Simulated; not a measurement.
# SrRh (P1): convergence with k mesh

Aim: find how far k mesh must go before the results for SrRh settle, at PBE. This setting moves, with any that are tied to it; all else stays.

Everything below comes from runs of the program. Logs are shortened: lines on timing, memory, paths and dates and some standing lists are left out, and cuts for length are marked.

### Step 1. The cell of the first run

The typed cell holds 2 atoms: a = 3.031 Å, b = 3.031 Å, c = 4.788 Å, α = 90.00°, β = 90.00°, γ = 110.31°.

The cell was built by a generator and needn't be a form met in nature.

The cell isn't the ideal one: atoms moved at random, drawn with an rms of 0.05 Å.

### Step 2. With k mesh 3 × 3 × 2

File input.yaml:

```yaml
crystal:
  lattice:
    - [1.73186956, -2.4877902, 0.0]
    - [1.73186956, 2.4877902, 0.0]
    - [0.0, 0.0, 4.78789446]
  atoms:
    - { symbol: Sr, position: [0.006154, -0.02028, 0.014983] }
    - { symbol: Rh, position: [0.490536, 0.486421, 0.486388] }
hamiltonian:
  xc: pbe
  pseudopotentials: { kind: nc, accuracy: stringent }
kpoints:
  mp_grid: { grid: [3, 3, 2] }
scf:
  occupations: { method: cold, width: 0.1 }
output:
  forces: true
  stress: true
  eigenvalues: true
```

Potentials or basis: PseudoDojo stringent (PBE files).

Launch:

```
dft run input.yaml --threads 2 --pin off --max-ram 5632MiB --backend cpu --events-out ev --progress --plain --runs-dir out
```

Log:

```text
Warning: RAYON_NUM_THREADS=2 ignored (pool sized by the plan → 2); use --threads N
Engine: dft, aarch64-unknown-linux-gnu
Pseudopotentials: kind: nc
Pseudopotential: Sr, nc, valence charge 10, recommended cutoff 870.76436 eV (normal), Sr.nc.paw (PseudoDojo's, or run here from an input of PseudoDojo's; its table is named by hamiltonian.pseudopotentials.accuracy)
Pseudopotential: Rh, nc, valence charge 17, recommended cutoff 1197.300995 eV (normal), Rh.nc.paw (PseudoDojo's, or run here from an input of PseudoDojo's; its table is named by hamiltonian.pseudopotentials.accuracy)
Functional definition: PBE
  parameter kappa = 0.804
  parameter beta = 0.06672455060314922
  exchange = pbe_x(kappa = kappa, mu = beta*pi^2/3)
  correlation = pbe_c(beta = beta)
Crystal: 2 atoms, lattice volume = 41.258 Å³
Basis set: ecut = 1197.300995 eV, 3877 PW (Γ), exchange–correlation on 72×72×120 points (8 copies of the dense FFT grid, shifted against one another)
Bands: 18, of which v1, the nominal top of the filled ones, is band 14 counted from 1 (13 counted from 0)
Symmetry: 1 space group operations
Space group: P1 (ITA 1), of the structure as read, at distance tolerance 3.5e-5 Å
k-points: 10 of 18 (time reversal used)
Non-local potential: Sr, projectors of the file, l = 0: 2, l = 1: 2, l = 2: 2
Non-local potential: Rh, projectors of the file, l = 0: 2, l = 1: 2, l = 2: 2
Initial density: superposition of atomic densities (chi_scale 0.1, normalization cell, long waves kept (reshape's long-wave potential 0.00 eV rms))
Initial wavefunctions: pseudopotential atomic-orbital guess
Functional: x = pbe(κ = 0.804, μ = 0.2195149727645171), c = pbe(β = 0.06672455060314922)
SCF iter   1: F=—  HF=-4133.441961 eV  |F-HF|=—  |Δ(HF+E_count)|=         —  Δρ=3.56e-1  dr2=1.24e2  ethr=3.10e-3  ⟨swp⟩=7.1  Hψ=1095  notcnv=0
preconditioner: auto → none  [metal: Δε(μ)=0.035 eV  Ē_g=11.086 eV  σ=0.100 eV  W_gap=0.26  n_scr=8 (ndim 8)  ℏωp=23.8 eV  f_vac=0.000  D(μ)=4.27/eV (n_scr^D=46)  sad-step TF]
SCF iter   2: F=—  HF=-4126.335324 eV  |F-HF|=—  |Δ(HF+E_count)|=    7.11e0  S|Δr|=    0.00e0  Δρ=2.21e-1  dr2=2.43e1  ethr=3.10e-3  ⟨swp⟩=5.1  Hψ=680  notcnv=0  defer=2
SCF iter   3: F=—  HF=-4122.541588 eV  |F-HF|=—  |Δ(HF+E_count)|=    3.79e0  S|Δr|=    0.00e0  Δρ=7.24e-2  dr2=4.44e0  ethr=3.10e-3  ⟨swp⟩=3.3  Hψ=482  notcnv=0  defer=2
[... 14 lines left out ...]
SCF converged after 16 iterations
Stability not checked: this state was not tested for a lower state beside it, because cold or Methfessel-Paxton smearing, or corrected tetrahedra, fill the levels in a way that the test cannot read (fill_not_monotonic; see scf.lower_state_search)
Free energy (F): -4121.872034 eV
Harris-Foulkes:  -4121.872034 eV  (|F-HF|=4.96e-8)
Internal energy: -4121.862943 eV  (E = F + TS)
E sigma→0 (E₀):  -4121.869004 eV
Entropy (-TS):   -0.009091 eV (-4.546 meV/atom)
Fermi energy:    14.102008 eV
Step filling:    the computed levels leave a gap of 0.0227 eV = 0.2 smearing widths at the electron count; against every level under it full and every level over it empty, smearing changes F+E_penalty+E_count by -3.840 meV and its σ→0 estimate by -0.810 meV
--- Per-component energies (eV) ---
  E_band       = -229.384853
  E_kinetic    = 1316.746458
  E_local      = -3092.762163  (includes V_loc(G=0)·N_el)
  E_nonlocal   = 327.545547
  E_hartree    = 908.509680
  E_xc         = -744.903005
  E_vxc        = -597.945889  (∫ρ·V_xc dr)
  E_ewald      = -2836.999461
  E_smearing   = -0.009091  (= −TS)
  E_closure    = 0.000000  (closes the sum)
  Σ components = -4121.872034   (vs F -4121.872034, Δ=0.00e0)
--- Forces (eV/Å), atoms counted from 1 ---
  atom   1  Sr    -0.02172835     0.04082789    -0.31302666
  atom   2  Rh     0.02172381    -0.04082561     0.31270213
  max |Σ_I F_I| component: 3.25e-4 eV/Å
--- Stress (GPa, compression-positive) ---
       11.183133       0.006317       0.078999
        0.006317      16.094870      -0.160703
        0.078999      -0.160703      -3.142344
  P = ⅓ Tr σ = 8.0452 GPa (80.452 kbar)
--- Band table (eV; the first three rows and the last of 10) ---
  k-point 0: bands = ["-63.1243", "-31.0342", "-31.0084", "-30.9194", "-20.8267", "-2.7258", "-1.9900", "-1.6916", "9.7387", "11.5089", "12.2132", "13.4001", "13.6134", "14.0380", "16.1849", "17.1166", "18.0236", "21.0396"]
  k-point 1: bands = ["-63.1243", "-31.0342", "-31.0084", "-30.9211", "-20.8176", "-2.8528", "-2.0047", "-1.6903", "11.0683", "12.2935", "12.4985", "13.2285", "13.8170", "13.8553", "13.9844", "16.8567", "17.3618", "20.6762"]
  k-point 2: bands = ["-63.1180", "-31.1115", "-31.0207", "-30.9095", "-20.5713", "-3.6306", "-2.4789", "-1.9428", "11.5672", "12.6562", "12.8391", "13.1116", "13.7558", "14.0692", "15.6450", "15.7308", "18.8721", "21.7776"]
  k-point 9: bands = ["-63.1131", "-31.1381", "-31.0513", "-30.9046", "-20.4209", "-3.6094", "-2.7312", "-2.3735", "12.1606", "12.4073", "13.2325", "13.3544", "13.3818", "14.0735", "14.1004", "19.0472", "19.6476", "20.1448"]
```

Wall time 2.2 s (2 threads of Arm Neoverse V1, shared host); peak memory 0.3 GiB.

Results:

| Item | Value |
| --- | --- |
| Free energy | -4121.8720 eV |
| Pressure | 8.0 GPa |
| Largest force | 0.316 eV/Å |
| Band gap on the k mesh | none (metal or under the smearing width) |

### Step 3. With k mesh 4 × 4 × 2

input.yaml: that of step 2 with these lines changed.

```diff
@@ -12,3 +12,3 @@
 kpoints:
-  mp_grid: { grid: [3, 3, 2] }
+  mp_grid: { grid: [4, 4, 2] }
 scf:
```

Potentials or basis: PseudoDojo stringent (PBE files).

Launch:

```
dft run input.yaml --threads 2 --pin off --max-ram 5632MiB --backend cpu --events-out ev --progress --plain --runs-dir out
```

It took 4.6 s on 2 threads of Arm Neoverse V1, shared host; peak memory 0.32 GiB.

Results:

```
Free energy            : -4122.3609 eV
Pressure               : 4.8 GPa
Largest force          : 0.485 eV/Å
Band gap on the k mesh : none (metal or under the smearing width)
```

### Step 4. With k mesh 5 × 5 × 3

input.yaml: that of step 3 with these lines changed.

```diff
@@ -12,3 +12,3 @@
 kpoints:
-  mp_grid: { grid: [4, 4, 2] }
+  mp_grid: { grid: [5, 5, 3] }
 scf:
```

Launch:

```
dft run input.yaml --threads 2 --pin off --max-ram 5632MiB --backend cpu --events-out ev --progress --plain --runs-dir out
```

It took 7.4 s on 2 threads of Arm Neoverse V1, shared host; peak memory 0.36 GiB.

Results:

* Free energy: -4122.0782 eV
* Pressure: 6.0 GPa
* Largest force: 0.406 eV/Å
* Band gap on the k mesh: none (metal or under the smearing width)

### Step 5. With k mesh 7 × 7 × 4

input.yaml: that of step 4 with these lines changed.

```diff
@@ -12,3 +12,3 @@
 kpoints:
-  mp_grid: { grid: [5, 5, 3] }
+  mp_grid: { grid: [7, 7, 4] }
 scf:
```

Launch:

```
dft run input.yaml --threads 2 --pin off --max-ram 5632MiB --backend cpu --events-out ev --progress --plain --runs-dir out
```

Run time: 17 s. Hardware: 2 threads of Arm Neoverse V1, shared host; peak memory 0.46 GiB.

What came out:

* Free energy: -4122.2260 eV
* Pressure: 5.7 GPa
* Largest force: 0.462 eV/Å
* Band gap on the k mesh: none (metal or under the smearing width)

### Step 6. With k mesh 8 × 8 × 5

input.yaml: that of step 5 with these lines changed.

```diff
@@ -12,3 +12,3 @@
 kpoints:
-  mp_grid: { grid: [7, 7, 4] }
+  mp_grid: { grid: [8, 8, 5] }
 scf:
```

Potentials or basis: PseudoDojo stringent (PBE files).

Launch:

```
dft run input.yaml --threads 2 --pin off --max-ram 5632MiB --backend cpu --events-out ev --progress --plain --runs-dir out
```

It took 32 s on 2 threads of Arm Neoverse V1, shared host; peak memory 0.58 GiB.

The run converged. Its results:

```yaml
Free_energy: -4122.1757 eV
Pressure: 6.0 GPa
Largest_force: 0.459 eV/Å
Band_gap_on_the_k_mesh: none (metal or under the smearing width)
```

### Step 7. With k mesh 11 × 11 × 6

input.yaml: that of step 6 with these lines changed.

```diff
@@ -12,3 +12,3 @@
 kpoints:
-  mp_grid: { grid: [8, 8, 5] }
+  mp_grid: { grid: [11, 11, 6] }
 scf:
```

Launch:

```
dft run input.yaml --threads 2 --pin off --max-ram 5632MiB --backend cpu --events-out ev --progress --plain --runs-dir out
```

Wall time 64 s (2 threads of Arm Neoverse V1, shared host); peak memory 0.94 GiB.

The run converged. Its results:

| Item | Value |
| --- | --- |
| Free energy | -4122.1856 eV |
| Pressure | 6.1 GPa |
| Largest force | 0.444 eV/Å |
| Band gap on the k mesh | none (metal or under the smearing width) |

### Step 8. With k mesh 13 × 13 × 8

input.yaml: that of step 7 with these lines changed.

```diff
@@ -12,3 +12,3 @@
 kpoints:
-  mp_grid: { grid: [11, 11, 6] }
+  mp_grid: { grid: [13, 13, 8] }
 scf:
```

Launch:

```
dft run input.yaml --threads 2 --pin off --max-ram 5632MiB --backend cpu --events-out ev --progress --plain --runs-dir out
```

Run time: 2.1 min. Hardware: 2 threads of Arm Neoverse V1, shared host; peak memory 1.5 GiB.

The run converged. Its results:

```
Free energy            : -4122.1989 eV
Pressure               : 5.9 GPa
Largest force          : 0.460 eV/Å
Band gap on the k mesh : none (metal or under the smearing width)
```

### Step 9. With k mesh 15 × 15 × 9

input.yaml: that of step 8 with these lines changed.

```diff
@@ -12,3 +12,3 @@
 kpoints:
-  mp_grid: { grid: [13, 13, 8] }
+  mp_grid: { grid: [15, 15, 9] }
 scf:
```

Potentials or basis: PseudoDojo stringent (PBE files).

Launch:

```
dft run input.yaml --threads 2 --pin off --max-ram 5632MiB --backend cpu --events-out ev --progress --plain --runs-dir out
```

Wall time 2.7 min (2 threads of Arm Neoverse V1, shared host); peak memory 2.1 GiB.

Results (log left out):

- Free energy: -4122.2019 eV
- Pressure: 5.9 GPa
- Largest force: 0.439 eV/Å
- Band gap on the k mesh: none (metal or under the smearing width)

### Step 10. The series at a glance

```tsv
k mesh	energy less the tightest run, at zero smearing (meV/atom)	pressure (GPa)	largest force (eV/Å)	SCF cycles	CPU time (s)	peak memory (GiB)
3 × 3 × 2	166.57	8.05	0.316	16	4.2	0.3
4 × 4 × 2	-78.75	4.84	0.485	18	9.1	0.32
5 × 5 × 3	62.75	6.02	0.406	15	15	0.36
7 × 7 × 4	-11.35	5.69	0.462	12	34	0.46
8 × 8 × 5	13.36	5.99	0.459	14	63	0.58
11 × 11 × 6	8.17	6.10	0.444	13	130	0.94
13 × 13 × 8	1.60	5.89	0.460	13	250	1.5
15 × 15 × 9	0.00	5.87	0.439	12	330	2.1
```

Against the tightest run, the pressure stays within 0.1 GPa from 13 × 13 × 8 on. Not settled before the last step: the energy (to 1 meV/atom), the largest force (to 0.005 eV/Å). Meshes of other sizes hit other points, so gaps and Fermi surfaces needn't settle smoothly. The tightest run that finished is the yardstick and may itself not be fully converged.
